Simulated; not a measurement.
**AlP (zincblende) under strain**

AlP in the zincblende structure, relaxed with r2SCAN in a plane-wave code. The symmetry is F-43m (No. 216, cubic); conventional cell a = 5.479 Å, 20.55 Å³ an atom. Al is surrounded by 4 P at 2.37 Å; P is surrounded by 4 Al at 2.37 Å.

The axes x, y and z are those of this cell:
```xyz
2
Lattice="0.0000 2.7393 2.7393 2.7393 0.0000 2.7393 2.7393 2.7393 0.0000" Properties=species:S:1:pos:R:3 pbc="T T T"
Al    0.0000    0.0000    0.0000
P     1.3696    1.3696    1.3696
```

Unstrained: With PBE the valence top lies at Γ and the conduction bottom at X, 1.602 eV higher; the smallest vertical gap, at Γ, is 3.221 eV. The r2SCAN gap is indirect, 1.927 eV (Γ to X), below the direct gap of 3.908 eV at Γ. With HSE06 the valence top lies at Γ and the conduction bottom at X, 2.285 eV higher; the smallest vertical gap, at Γ, is 4.157 eV. Meshes: PBE 8×8×8, r2SCAN 8×8×8, HSE06 6×6×6. Strains are changes of length per length. After each strain the atoms were relaxed again with r2SCAN within the symmetry that the strain leaves, so tilts or polar shifts that break it weren't tested; points keep the names that they have in the unstrained zone. No spin polarisation and no zero-point or thermal motion.

Changes of the least gap in eV (an overlap counts as a negative gap):

| strain | volume change (%) | space group | PBE | r2SCAN | HSE06 | energy rise, r2SCAN (meV/atom) |
| --- | --- | --- | --- | --- | --- | --- |
| uniaxial -2.22 % along z | -2.2 | I-4m2 | -0.191 | -0.196 | -0.196 | 4.4 |
| biaxial -1.61 % in x and y, z held | -3.2 | I-4m2 | -0.121 | -0.119 | -0.121 | 7.1 |
| epitaxial +1.54 % in the xy plane, free normal strain -1.53 % | +1.5 | I-4m2 | -0.163 | -0.177 | -0.173 | 4.1 |

Uniaxial -2.22 % along z, other directions held. HSE06: the gap goes from 2.285 to 2.089 eV (-0.196 eV); with r2SCAN the top three valence levels at Γ, degenerate before, become 1+2 from the top over 109 meV. Stress change with r2SCAN, compression positive: xx +1.62, yy +1.62, zz +3.09 GPa.

Biaxial -1.61 % in x and y, z held. HSE06: the gap goes from 2.285 to 2.164 eV (-0.121 eV); with r2SCAN the top three valence levels at Γ, degenerate before, become 2+1 from the top over 85 meV. Stress change with r2SCAN, compression positive: xx +3.51, yy +3.51, zz +2.36 GPa.

Epitaxial +1.54 % in the xy plane, free normal strain -1.53 %. HSE06: the gap goes from 2.285 to 2.112 eV (-0.173 eV); with r2SCAN the top three valence levels at Γ, degenerate before, become 1+2 from the top over 145 meV. Stress change with r2SCAN, compression positive: xx -2.05, yy -2.05, zz -0.01 GPa.

The meshes of the hybrids are coarse, so their gaps aren't converged to the digits shown.

The splittings at Γ are without spin-orbit coupling, which regroups them where it is of like size or larger.

Wall-clock times with 2 atoms in the input: PBE single point (4 runs), 0.7 to 0.78 s each on 2 to 4 threads; r2SCAN single point (4 runs), 1.4 s each on 2 to 4 threads; HSE06 single point (4 runs), 12 to 17 s each on 2 to 4 threads, plus one NVIDIA H100 GPU for one of the runs. They ran on 2 to 4 threads of AMD EPYC 7R13 (Zen 3), where recorded, plus one NVIDIA H100 GPU for one of the runs. Launch command of the longest: `dft run input.yaml --threads 4 --pin off --max-ram 3686MiB --backend cpu --events-out ev --progress --plain --runs-dir out`. The times give a sense of scale, and aren't a controlled comparison. Some hosts were shared, so the times are rough. The program was a development build.
